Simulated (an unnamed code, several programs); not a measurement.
Ga2AsP as one 4-atom ordering (R3m) on the zincblende lattice, relaxed with r2SCAN in the unnamed code (plane waves, PAW): space group R3m (No. 160), trigonal; a = 3.930 Å, c = 19.260 Å in the conventional setting, 21.47 Å³ an atom. P is surrounded by 4 Ga at 2.36–2.39 Å; As is surrounded by 4 Ga at 2.42–2.45 Å; Ga is surrounded by 3 P at 2.39 Å and 1 As at 2.45 Å; Ga is surrounded by 1 P at 2.36 Å and 3 As at 2.42 Å. The cell was then scaled with its shape and fractional coordinates held, which makes it stiffer than a relaxed compression. Values at 0 K without nuclear motion; spin polarisation is off, and the phase may be a hypothetical one.

```tsv
V (Å³/atom)	E (meV/atom)
20.178	21.59
20.822	5.10
21.466	0.00
22.754	17.28
```

Q: Pass a cubic E = c₀ + c₁u + c₂u² + c₃u³, with u = V − 21.305 Å³, through these points.

A: c₀ = 0.30, c₁ = -3.795, c₂ = 12.219, c₃ = -1.0437 (meV and Å³).

Q: Where is the minimum, and what bulk modulus follows?

A: dE/du = 0 at u = +0.159, so V₀ = 21.46 Å³. B = V₀ d²E/dV² = 21.46 × (2c₂ + 6c₃u) = 21.46 × 23.446 = 503 meV/Å³, and 1 meV/Å³ is 0.16022 GPa: 81 GPa. A third-order Birch-Murnaghan fit to all five points gives 21.47 Å³ and 80 GPa.

Q: Predict the energy and the pressure at the withheld volume, 22.110 Å³.

A: With u = +0.805: E ≈ 4.62 meV and P = −dE/dV ≈ -2.22 GPa. The run gives 4.55 meV and, from its stress, -2.21 GPa.

Time and hardware: 5 of the runs behind this (r2SCAN single point; inputs of 4 atoms) needed 9.6 to 11 s of wall time each (median 11 s), on 2 threads of Arm Neoverse V1. Launch command: `dft run input.yaml --threads 2 --pin off --max-ram 2764MiB --backend cpu --events-out ev --progress --plain --runs-dir out`. The hosts were shared with other jobs. The unnamed code was a development build.
